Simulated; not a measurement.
Input file of a DFT run on Zr3Si with the program:

```yaml
crystal:
  lattice:
    - [4.3044341471, 0.0201597519, -0.0212939032]
    - [0.0201597519, 4.4031020647, -0.0022257396]
    - [-0.0212939032, -0.0022257396, 4.3374219059]
  atoms:
    - { symbol: Zr, position: [-0.0112265168, 0.5023186441, 0.5086790232] }
    - { symbol: Zr, position: [0.5128279179, 0.5003675722, -0.0057904593] }
    - { symbol: Zr, position: [0.4941303838, 0.0036739633, 0.4932505318] }
    - { symbol: Si, position: [0.0042682151, -0.0063601796, 0.0038609043] }
basis:
  ecutwfc: 420
  ecutrho_ratio: 4
kpoints:
  mp_grid: { grid: [8, 8, 8] }
hamiltonian:
  xc: pbe
scf:
  occupations: { method: gaussian, width: 0.05 }
output:
  forces: true
  stress: true
  eigenvalues: true
```

Launched as:
```sh
dft run input.yaml --threads 2 --pin off --max-ram 2662MiB --backend cpu --events-out ev --progress --plain --runs-dir out
```

The start was a prototype's sites filled with these elements, not a measured cell.

Output, machine lines left out:

```
Pseudopotentials: kind: paw
Pseudopotential: Zr, paw, valence charge 12, recommended cutoff 420 eV (normal), Zr.paw
Pseudopotential: Si, paw, valence charge 4, recommended cutoff 420 eV (normal), Si.paw
Crystal: 4 atoms, lattice volume = 82.203 Å³
Basis set: ecut = 420 eV, 1603 PW (Γ), exchange–correlation on 60×60×60 points (8 copies of the dense FFT grid, shifted against one another)
Bands: 24, of which v1, the nominal top of the filled ones, is band 20 counted from 1 (19 counted from 0)
Symmetry: 1 space group operations
Space group: P1 (ITA 1), of the structure as read, at distance tolerance 4.3e-5 Å
k-points: 260 of 512 (time reversal used)
Initial density: superposition of atomic densities (neutral atoms: chi_scale 0, normalization atom), corrected by the library's trained network
Initial wavefunctions: pseudopotential atomic-orbital guess
Functional: x = pbe(κ = 0.804, μ = 0.21951), c = pbe(β = 0.06672)
```

```
SCF iter   1: F=—  HF=-13188.714641 eV  |F-HF|=—  |Δ(HF+E_count)|=         —  Δρ=5.06e-3  dr2=2.32e-2  ethr=1.77e-3  ⟨swp⟩=4.7  Hψ=26224  notcnv=0
SCF iter   2: F=—  HF=-13188.709783 eV  |F-HF|=—  |Δ(HF+E_count)|=   4.86e-3  Δρ=2.88e-3  dr2=7.26e-3  ethr=5.79e-5  ⟨swp⟩=1.1  Hψ=8348  notcnv=0
SCF iter   3: F=—  HF=-13188.708411 eV  |F-HF|=—  |Δ(HF+E_count)|=   1.37e-3  Δρ=4.89e-4  dr2=2.36e-4  ethr=1.81e-5  ⟨swp⟩=2.0  Hψ=7698  notcnv=0
SCF iter   4: F=—  HF=-13188.708385 eV  |F-HF|=—  |Δ(HF+E_count)|=   2.55e-5  Δρ=1.82e-4  dr2=5.47e-5  ethr=5.91e-7  ⟨swp⟩=2.1  Hψ=9127  notcnv=0
SCF iter   5: F=—  HF=-13188.708398 eV  |F-HF|=—  |Δ(HF+E_count)|=   1.25e-5  Δρ=5.19e-5  dr2=2.63e-6  ethr=1.37e-7  ⟨swp⟩=2.0  Hψ=7812  notcnv=0
SCF iter   6: F=-13188.708398 eV  HF=-13188.708398 eV  |F-HF|=8.98e-9  |Δ(HF+E_count)|=   1.16e-7  Δρ=1.08e-5  dr2=7.03e-8  ethr=2.50e-10  ⟨swp⟩=3.5  Hψ=26875  notcnv=0
```

```
SCF 1 converged in 6 iterations: F = -13188.708398 eV  dr2 = 7.03e-8
SCF converged after 6 iterations
Free energy (F): -13188.708398 eV
E sigma→0 (E₀):  -13188.704939 eV
Entropy (-TS):   -0.006918 eV (-1.730 meV/atom)
Fermi energy:    13.768370 eV
--- Forces (eV/Å), atoms counted from 1 ---
  atom   1  Zr     0.60388061    -0.03730070    -0.38104545
  atom   2  Zr    -0.59111453     0.03885000     0.30135227
  atom   3  Zr     0.14346896    -0.14367090     0.21095162
  atom   4  Si    -0.15624540     0.14212248    -0.13126187
--- Stress (GPa, compression-positive) ---
       -2.266249      -0.554139       0.707743
       -0.554139      -3.269985       0.109437
        0.707743       0.109438      -2.497191
  P = ⅓ Tr σ = -2.6778 GPa (-26.778 kbar)
--- Band table (eV; the first three rows and the last of 260) ---
  k-point 0: bands = ["-35.0064", "-34.7925", "-34.7544", "-13.4403", "-13.4309", "-13.4114", "-12.9180", "-12.9043", "-12.8727", "-12.4912", "-12.4687", "-12.4616", "4.8333", "9.7798", "11.3428", "11.4103", "11.8306", "11.8659", "11.8976", "13.1117", "13.2445", "13.3067", "15.7762", "15.8999"]
  k-point 1: bands = ["-34.9986", "-34.7956", "-34.7590", "-13.4203", "-13.4050", "-13.3908", "-12.9360", "-12.8962", "-12.8811", "-12.5135", "-12.5033", "-12.4732", "4.9596", "9.9083", "11.0694", "11.5360", "11.7438", "11.8506", "11.9484", "13.1888", "13.2769", "13.3353", "15.7163", "16.0998"]
  k-point 2: bands = ["-34.9771", "-34.8086", "-34.7675", "-13.3676", "-13.3414", "-13.3217", "-12.9693", "-12.9113", "-12.8882", "-12.6220", "-12.5379", "-12.5089", "5.3066", "9.9492", "10.6457", "11.5424", "11.6493", "12.0674", "12.1376", "13.4814", "13.5434", "13.6012", "15.2495", "16.6388"]
  k-point 259: bands = ["-34.8698", "-34.8463", "-34.8320", "-13.6654", "-13.4419", "-13.4076", "-13.3968", "-12.6123", "-12.5932", "-12.5519", "-12.4761", "-12.4013", "5.8803", "11.1922", "11.2077", "11.2382", "11.7586", "11.8133", "11.8923", "14.2638", "14.3763", "14.5483", "15.5204", "15.6298"]
```

In short (PBE): pressure -2.7 GPa, gap on the mesh zero (metallic), largest force component 0.604 eV/Å.

Cost: 12 s on 2 threads of Intel(R) Xeon(R) Platinum 8488C (Sapphire Rapids) (shared host), peak memory 0.68 GiB.
